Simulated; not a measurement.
An input:

```yaml
crystal:
  lattice:
    - [2.7393407668, 0.0, 0.0]
    - [-1.3696703834, 2.3723386937, 0.0]
    - [0.0, 0.0, 4.4182823014]
  atoms:
    - { symbol: Re, position: [0.3333333333, 0.6666666667, 0.25] }
    - { symbol: Re, position: [0.6666666667, 0.3333333333, 0.75] }
hamiltonian:
  xc: pbe
  pseudopotentials:
    kind: paw
    paw:
      Re: "pseudopotentials/Re.paw"
basis:
  ecutwfc: 420
  fft_grid_basis: typed
kpoints:
  mp_grid: { grid: [21, 21, 12], shift: [0, 0, 0] }
magnetization:
  spin_polarized: false
scf:
  occupations: { method: fermi_dirac, width: 0.1 }
output:
  stress: true
```

Output

```
Engine: dft, x86_64-unknown-linux-gnu
Pseudopotentials: kind: paw
Pseudopotential: Re, paw, valence charge 15, recommended cutoff 420 eV (normal) 
Functional definition: PBE
  parameter kappa = 0.804
  parameter beta = 0.06672455060314922
  exchange = pbe_x(kappa = kappa, mu = beta*pi^2/3)
  correlation = pbe_c(beta = beta)
Crystal: 2 atoms, lattice volume = 28.713 Å³
Basis set: ecut = 420 eV, 573 PW (Γ)
Bands: 19, of which v1, the nominal top of the filled ones, is band 15 counted from 1 (14 counted from 0)
Symmetry: 24 space group operations
Space group: P63/mmc (ITA 194), of the structure as read, at distance tolerance 3.1e-5 Å
k-points: 336 of 5292
Non-local potential: Re, projectors of the file, l = 0: 3, l = 1: 2, l = 2: 2, l = 3: 1
PAW form: soft (Blöchl's): semilocal exchange-correlation on the pseudo side does not see the compensation charge
PAW one-centre angular grid: Re, 590 points (default); XC on 64 Gauss nodes
Initial density: superposition of atomic densities (neutral atoms: chi_scale 0, normalization atom), corrected by the library's trained network
Initial wavefunctions: pseudopotential atomic-orbital guess
Functional: x = pbe(κ = 0.804, μ = 0.2195149727645171), c = pbe(β = 0.06672455060314922)
SCF iter   1: F=—  HF=-21736.118378 eV  |F-HF|=—  |Δ(HF+E_count)|=         —  Δρ=8.02e-3  dr2=6.24e-3  ethr=1.77e-3  ⟨swp⟩=5.2  Hψ=28604  notcnv=0
SCF iter   2: F=—  HF=-21736.120752 eV  |F-HF|=—  |Δ(HF+E_count)|=   2.37e-3  Δρ=4.80e-3  dr2=2.36e-3  ethr=2.08e-5  ⟨swp⟩=1.4  Hψ=9599  notcnv=0
SCF iter   3: F=—  HF=-21736.121817 eV  |F-HF|=—  |Δ(HF+E_count)|=   1.07e-3  Δρ=2.57e-4  dr2=6.56e-6  ethr=7.85e-6  ⟨swp⟩=2.3  Hψ=8957  notcnv=0
SCF iter   4: F=—  HF=-21736.121818 eV  |F-HF|=—  |Δ(HF+E_count)|=   7.45e-7  Δρ=6.69e-5  dr2=8.59e-7  ethr=2.19e-8  ⟨swp⟩=2.0  Hψ=10913  notcnv=0
iter 5 did not close the SCF: its close was put off for the readings that it lacked (scf_convergence_deferred on its scf_iter line)
SCF iter   5: F=-21736.121818 eV  HF=-21736.121818 eV  |F-HF|=7.68e-10  |Δ(HF+E_count)|=   2.64e-7  Δρ=1.08e-5  dr2=1.32e-8  ethr=2.86e-9  ⟨swp⟩=2.0  Hψ=10477  notcnv=0
SCF iter   6: F=-21736.121818 eV  HF=-21736.121818 eV  |F-HF|=5.82e-11  |Δ(HF+E_count)|=   2.78e-9  Δρ=2.42e-6  dr2=4.67e-10  ethr=4.39e-11  ⟨swp⟩=2.0  Hψ=19649  notcnv=0
SCF 1 converged in 6 iterations: F = -21736.121818 eV  dr2 = 4.67e-10
SCF converged after 6 iterations
Free energy (F): -21736.121818 eV
Harris-Foulkes:  -21736.121818 eV  (|F-HF|=5.82e-11)
Internal energy: -21736.069064 eV  (E = F + TS)
E sigma→0 (E₀):  -21736.095441 eV
Entropy (-TS):   -0.052754 eV (-26.377 meV/atom)
Fermi energy:    24.685277 eV
--- Per-component energies (eV) ---
  E_band       = -123.064311
  E_kinetic    = 1086.537737
  E_local      = -1474.339119  (includes V_loc(G=0)·N_el)
  E_nonlocal   = 96.708162
  E_hartree    = 532.745805
  E_xc         = -809.538032
  E_vxc        = -610.220425  (∫ρ·V_xc dr)
  E_paw        = -17318.163346  (= ΣΔE_a)
  E_vpaw       = -287.242120  (= ΣTr[D̂ρ^β])
  E_aug_tail   = -0.000160  (compensation charges beyond the density's cutoff)
  E_ewald      = -3850.020112
  E_smearing   = -0.052754  (= −TS)
  E_closure    = -0.000000  (closes the sum)
  Σ components = -21736.121818   (vs F -21736.121818, Δ=0.00e0)
--- Stress (GPa, compression-positive) ---
       16.172834      -0.000000       0.000000
       -0.000000      16.172834       0.000000
        0.000000       0.000000      16.528153
  P = ⅓ Tr σ = 16.2913 GPa (162.913 kbar)
```

Timing: the PBE equation of state behind this (2 atoms in its input) took 12 s (wall time) on one thread (processor not recorded). The program was a development build.
